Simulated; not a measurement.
**MgCrF₆: single run**

The input file (plane waves):

```yaml
crystal:
  lattice:
    - [5.192428, 0.0, 0.0]
    - [-2.61741, 4.718053, 0.0]
    - [0.0, 0.0, 12.965502]
  atoms:
    - { symbol: Cr, position: [0.133504, 0.877038, 0.136834], spin: 1.6 }
    - { symbol: F, position: [0.855303, 0.508995, 0.207982] }
    - { symbol: F, position: [0.368001, 0.682235, 0.093867] }
    - { symbol: F, position: [0.894354, 0.72343, 0.030757] }
    - { symbol: F, position: [0.441154, 0.201509, 0.054822] }
    - { symbol: F, position: [0.960888, 0.061123, 0.193967] }
    - { symbol: F, position: [0.366085, 0.992073, 0.248474] }
    - { symbol: Mg, position: [0.804331, 0.181472, 0.300534] }
kpoints:
  mp_grid: { grid: [5, 5, 1], shift: [0.0, 0.5, 0.0] }
magnetization:
  spin_polarized: true
scf:
  occupations: { method: gaussian, width: 0.1481 }
  initial_density: { chi_scale: 0.0 }
hamiltonian:
  pseudopotentials: { kind: paw }
  xc: r2scan
basis:
  ecutwfc: 500
  ecutrho_ratio: 8
output:
  forces: true
  stress: true
  eigenvalues: true
```

Launch command:

```bash
dft run input.yaml --threads 1 --pin off --max-ram 2560MiB --backend cpu --events-out ev --progress --plain --runs-dir out
```

Origin of the cell: a slab in vacuum, so it need not be a known compound.

Output (shortened):

```
Pseudopotentials: kind: paw
Pseudopotential: Cr, paw, valence charge 14, recommended cutoff 500 eV (meta_gga), Cr.paw
Pseudopotential: F, paw, valence charge 7, recommended cutoff 500 eV (meta_gga), F.paw
Pseudopotential: Mg, paw, valence charge 10, recommended cutoff 500 eV (meta_gga), Mg.paw
Functional definition: r2SCAN
  exchange = r2scan_x(k0 = k0, k1 = k1, a1 = a1)
  correlation = r2scan_c
Crystal: 8 atoms, lattice volume = 317.631 Å³
Basis set: ecut = 500 eV, 8091 PW (Γ), exchange–correlation on 216×240×540 points (64 copies of the dense FFT grid, shifted against one another)
Bands: 42, of which v1, the nominal top of the filled ones, is band 33 counted from 1 (32 counted from 0)
Symmetry: 1 space group operations
[… 13 lines left out …]
Initial density: superposition of atomic densities (chi_scale 0, normalization cell)
Starting moments: Σ|m| = 1.6 μB on 1 of 8 sites
Functional: x = r2scan, c = r2scan; τ floored in thin density (d = 2e-4 eV/Å³)
SCF iter   1: F=—  HF=-10178.786728 eV  Δρ=5.69e-2  dr2=4.23e1  dr2_τ=3.90e-1  dr2_m=3.82e-1  M=2.000 μB ∫|m|=2.035 μB
SCF iter   2: F=—  HF=-10171.909529 eV  Δρ=3.54e-2  dr2=2.13e1  dr2_τ=8.10e-2  dr2_m=2.67e-2  M=2.000 μB ∫|m|=2.050 μB  defer=73  κ⁻¹=1.0e0(r=1)
SCF iter   3: F=—  HF=-10169.457596 eV  Δρ=4.37e-2  dr2=3.49e1  dr2_τ=2.36e-1  dr2_m=3.19e-1  M=1.388 μB ∫|m|=2.402 μB  defer=44  κ⁻¹=2.8e-2(r=2)
SCF iter   4: F=—  HF=-10168.740887 eV  Δρ=1.35e-2  dr2=1.56e0  dr2_τ=2.84e-2  dr2_m=4.66e-2  M=1.999 μB ∫|m|=2.209 μB  defer=39  κ⁻¹=1.0e-2(r=3)
SCF iter   5: F=—  HF=-10168.797031 eV  Δρ=8.98e-3  dr2=9.24e-1  dr2_τ=1.07e-2  dr2_m=9.61e-3  M=2.000 μB ∫|m|=2.265 μB  defer=43  κ⁻¹=1.5e-3(r=4)
SCF iter   6: F=—  HF=-10168.770037 eV  Δρ=5.63e-3  dr2=4.94e-1  dr2_τ=4.16e-3  dr2_m=4.50e-3  M=2.000 μB ∫|m|=2.320 μB  defer=43  κ⁻¹=4.4e-4(r=5)
SCF iter   7: F=—  HF=-10169.594884 eV  Δρ=2.42e-2  dr2=9.11e-1  dr2_τ=3.20e-2  dr2_m=4.41e-1  M=1.999 μB ∫|m|=2.413 μB  defer=43  κ⁻¹=4.4e-4(r=5)
SCF iter   8: F=—  HF=-10168.942984 eV  Δρ=2.07e-2  dr2=3.36e0  dr2_τ=4.13e-2  dr2_m=1.49e-1  M=1.687 μB ∫|m|=2.596 μB  defer=43  κ⁻¹=4.4e-4(r=5)
SCF iter   9: F=—  HF=-10168.731643 eV  Δρ=1.64e-2  dr2=9.71e-1  dr2_τ=3.62e-2  dr2_m=1.79e-1  M=2.000 μB ∫|m|=2.671 μB  defer=38  κ⁻¹=4.0e-4(r=6)
SCF iter  10: F=—  HF=-10168.675762 eV  Δρ=3.21e-3  dr2=3.21e-2  dr2_τ=1.09e-3  dr2_m=8.41e-3  M=2.000 μB ∫|m|=2.588 μB  defer=38  κ⁻¹=2.3e-4(r=7)
[… 28 lines left out …]
SCF iter  39: F=—  HF=-10168.745431 eV  Δρ=1.68e-5  dr2=6.86e-7  dr2_τ=2.14e-8  dr2_m=8.33e-8  M=2.000 μB ∫|m|=2.594 μB  defer=39  κ⁻¹=1.1e-4(r=7)
SCF iter  40: F=—  HF=-10168.745430 eV  Δρ=1.28e-5  dr2=3.18e-7  dr2_τ=1.25e-8  dr2_m=6.25e-8  M=2.000 μB ∫|m|=2.595 μB  defer=38  κ⁻¹=1.1e-4(r=8)
SCF iter  41: F=—  HF=-10168.745430 eV  Δρ=1.05e-5  dr2=1.87e-7  dr2_τ=7.42e-9  dr2_m=2.79e-8  M=2.000 μB ∫|m|=2.595 μB  defer=38  κ⁻¹=1.3e-4(r=8)
SCF iter  42: F=—  HF=-10168.745432 eV  Δρ=7.59e-6  dr2=1.27e-7  dr2_τ=4.14e-9  dr2_m=1.43e-8  M=2.000 μB ∫|m|=2.595 μB  defer=38  κ⁻¹=2.7e-4(r=8)
SCF iter  43: F=—  HF=-10168.745433 eV  Δρ=5.13e-6  dr2=5.42e-8  dr2_τ=2.02e-9  dr2_m=4.16e-9  M=2.000 μB ∫|m|=2.595 μB  defer=38  κ⁻¹=2.3e-4(r=8)
SCF iter  44: F=—  HF=-10168.745434 eV  Δρ=3.99e-6  dr2=4.92e-8  dr2_τ=1.18e-9  dr2_m=4.67e-9  M=2.000 μB ∫|m|=2.595 μB  defer=38  κ⁻¹=7.1e-4(r=8)
SCF iter  45: F=-10168.745432 eV  HF=-10168.745433 eV  Δρ=2.62e-6  dr2=3.13e-8  dr2_τ=4.78e-10  dr2_m=2.53e-9  M=2.000 μB ∫|m|=2.595 μB  κ⁻¹=4.3e-4(r=8)
SCF iter  46: F=-10168.745432 eV  HF=-10168.745432 eV  Δρ=2.34e-6  dr2=2.89e-8  dr2_τ=3.43e-10  dr2_m=2.11e-9  M=2.000 μB ∫|m|=2.595 μB
SCF iter  47: F=-10168.745432 eV  HF=-10168.745432 eV  Δρ=3.73e-6  dr2=1.24e-7  dr2_τ=6.97e-10  dr2_m=7.23e-9  M=2.000 μB ∫|m|=2.595 μB  defer=11  κ⁻¹=1.0e0(r=1)
SCF iter  48: F=-10168.745432 eV  HF=-10168.745432 eV  Δρ=1.60e-6  dr2=2.45e-8  dr2_τ=1.92e-10  dr2_m=1.37e-9  M=2.000 μB ∫|m|=2.595 μB
SCF 1 converged in 48 iterations: F = -10168.745432 eV  dr2 = 2.45e-8
this state was not tested for a lower state beside it, because the mixer in use, unlike msr1, does not test its closes by its own steps (another_mixer; see scf.mixing.algorithm and scf.lower_state_search)
SCF converged after 48 iterations
an eigenvalue changed by more than its tolerance at an iteration that met the thresholds in force, so the SCF went on 2 times, its first undamped step at iteration 46: the last check found none over its tolerance
Magnetization: 2.0001 μB (34.0001 up, 31.9999 down)
Absolute magnetization: 2.6037 μB (∫|ρ↑−ρ↓|, with the PAW one-centre terms)
Spin contamination: 0.1286 ħ² per cell (⟨S²⟩ above its minimum at these occupations)
Per-site moments (μB) at R_I (Å): [(1.640471, 0.728844), (0.005509, 0.835021), (-0.110919, 0.839241), (-0.062775, 0.728844), (-0.051925, 0.828499), (0.011254, 0.738165), (0.013124, 0.739238), (0.008682, 0.772123)]
Free energy (F): -10168.745432 eV
Harris-Foulkes:  -10168.745432 eV  (|F-HF|=2.39e-8)
Internal energy: -10168.716926 eV  (E = F + TS)
E sigma→0 (E₀):  -10168.731179 eV
Entropy (-TS):   -0.028507 eV (-3.563 meV/atom)
Fermi energy:    -2.748273 eV
--- Per-component energies (eV) ---
  E_band       = -1448.227695
  E_kinetic    = 1647.839993
  E_local      = -24644.987674  (includes V_loc(G=0)·N_el)
  E_nonlocal   = 606.998136
  E_hartree    = 11249.578571
  E_xc         = -633.404533
  E_vxc        = -928.763797  (∫ρ·V_xc dr)
  E_paw        = -2710.953808  (= ΣΔE_a)
  E_vpaw       = -696.250641  (= ΣTr[D̂ρ^β])
  E_aug_tail   = -0.000021  (compensation charges beyond the density's cutoff)
  E_vtau       = 67.788183  (kinetic-family band-sum trace: ∫τ·v_τ [+ j·A + Jᵃ·Aᵃ] dr)
  E_ewald      = 4316.699294
  E_core_change = -0.486885  (= ΣΔE_core)
  E_smearing   = -0.028507  (= −TS)
  Σ components = -10168.745432   (vs F -10168.745432, Δ=0.00e0)
--- Forces (eV/Å), atoms counted from 1 ---
  atom   1  Cr     3.551834    -2.372274    -7.551576
  atom   2  F      0.536457     0.062676     1.938676
  atom   3  F     -2.677728     1.375809     1.510401
  atom   4  F      0.792193     1.157420     1.422693
  atom   5  F     -1.570177    -2.411561     1.930315
  atom   6  F     -1.191633     0.627040     1.383744
  atom   7  F      2.153218     0.871507     3.215360
  atom   8  Mg    -1.594204     0.689361    -3.849705
  max |Σ_I F_I| component: 9.13e-5 eV/Å
--- Stress (GPa, compression-positive) ---
       -2.106313      -0.724505       0.714802
       -0.724505      -3.147321       1.741678
        0.714797       1.741691      -3.271838
  P = ⅓ Tr σ = -2.8418 GPa (-28.418 kbar)
```

Caveats: no dipole correction across the slab; one start, so the magnetic state may not be the lowest; stress and pressure are means over slab and vacuum; the given cell is far from equilibrium, with atoms too close or a volume far off.

Time: 8.7 min on 1 thread of Intel(R) Xeon(R) 6975P-C (Granite Rapids) (shared host), peak memory 2.1 GiB, from the program's own first density.
